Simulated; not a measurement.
A single-point run of the program (plane waves, PAW) on WS₂ as a 1T monolayer, with the lines that name the functional removed. The geometry is the r2SCAN minimum.

```xyz
3
Lattice="3.2319 0.0000 0.0000 -1.6159 2.7989 0.0000 0.0000 0.0000 30.3448" Properties=species:S:1:pos:R:3 pbc="T T F"
W     0.0000    0.0000    9.0000
S     0.0000    1.8659   10.5422
S     1.6159    0.9330    7.4578
```
The sheet repeats along a and b alone.

```
scf.n_extra_bands = 4 over 13 filled bands (N_el = 26.0): the run solves 17 bands
Pseudopotential: W, paw, valence charge 14, recommended cutoff 500 eV
Pseudopotential: S, paw, valence charge 6, recommended cutoff 500 eV
Crystal: 3 atoms, lattice volume = 274.491 Å³
Basis set: ecut = 500 eV, 6933 PW (Γ)
Symmetry: 12 space group operations
Space group: P-3m1 (ITA 164)
k-points: 19 of 144
preconditioner: auto → LDOS  [σ=0.020 eV  ℏωp=9.5 eV  β→1.0]
SCF 1 converged in 7 iterations: F = -12210.638209 eV  dr2 = 2.01e-8
SCF converged after 7 iterations
Free energy (F): -12210.638209 eV
Internal energy: -12210.634652 eV  (E = F + TS)
E sigma→0 (E₀):  -12210.636431 eV
Entropy (-TS):   -0.003557 eV (-1.186 meV/atom)
Fermi energy:    -5.010628 eV
--- Per-component energies (eV) ---
  E_band       = -644.558781
  E_kinetic    = 665.372370
  E_local      = -43306.226853
  E_nonlocal   = 58.027325
  E_hartree    = 21254.101748
  E_xc         = -432.289517
  E_vxc        = -448.877288
  E_paw        = -9812.229475
  E_vpaw       = -143.618308
  E_vtau       = 22.544910
  E_ewald      = 19363.417279
  E_core_change = -0.807482
  E_smearing   = -0.003557
--- 2D stress c σ (N/m, compression-positive) ---
        0.001859       0.000000       0.000000
        0.000000       0.001859       0.000000
        0.000000       0.000000       0.000000
  P = ½ c Tr σ = 0.0019 N/m
--- Band table (eV; the first three rows and the last of 19) ---
  k-point 0: bands = […, -9.6491, -9.6491, -8.3571, -5.9563, -5.9563, -5.8108, -5.8108, -5.7115, -1.3817, -1.3817]
  k-point 1: bands = […, -10.0336, -9.5834, -8.0447, -7.0106, -6.6462, -5.8601, -5.1140, -5.0800, -1.7281, -1.4361]
  k-point 2: bands = […, -10.6127, -9.4440, -8.5089, -7.6440, -7.2398, -6.0969, -4.5838, -4.5015, -2.1470, -1.4818]
  k-point 18: bands = […, -11.2621, -11.2621, -9.4267, -9.4267, -9.2283, -4.2802, -4.2243, -4.2243, -1.1839, -1.1839]
```

The file bands.tsv (bands near the Fermi energy, numbered from 0, rounded):
```tsv
# k_distance	band_8	band_9	band_10	band_11	band_12	band_13	band_14	band_15	band_16
# fermi_ev = -5.010628
# [0, 0, 0] at k_distance = 0.000000
# [0.5, 0, 0] at k_distance = 1.122440
# [0.3333333333, 0.3333333333, 0] at k_distance = 1.770481
# levels_relative_to = fermi_ev
0.000	-4.639	-3.347	-0.946	-0.946	-0.800	-0.800	-0.701	3.629	3.629
1.122	-5.342	-4.720	-3.438	-2.263	-2.139	1.499	2.301	4.025	4.416
1.770	-6.251	-4.416	-4.416	-4.218	0.730	0.786	0.786	3.827	3.827
```
In order the rows are Γ, M, K.

Q: Which level of theory was used?
A. r2SCAN
B. PBE
C. DDH-PBE0
D. LDA

A: A. r2SCAN. The term E_vtau belongs to a meta-GGA, which reads the kinetic-energy density. There is no exchange loop, so no exact exchange. The stress vanishes on a cell relaxed with r2SCAN. With r2SCAN the bands overlap by 1.53 eV (counted from 1, band 13 peaks at K and band 14 bottoms out at Γ): no gap. The log narrows the family; the member has to be judged from the numbers.

Run as `dft run input.yaml --threads 2 --pin off --max-ram 20275MiB --backend cpu --events-out ev --progress --plain --runs-dir out`. It took 8.7 s on 2 threads of AMD EPYC 7R13 Processor (Zen 3), on a shared host, load about 3.0 per core; peak host memory 1.2 GiB.

Values at 0 K without nuclear motion; spin polarisation is off, and the phase may be a hypothetical one.

Spin-orbit coupling is left out, which matters wherever the heavy atoms make up the band edges.

Where bands overlap the cell is a metal at that level, and these k meshes limit energies, forces and stress.
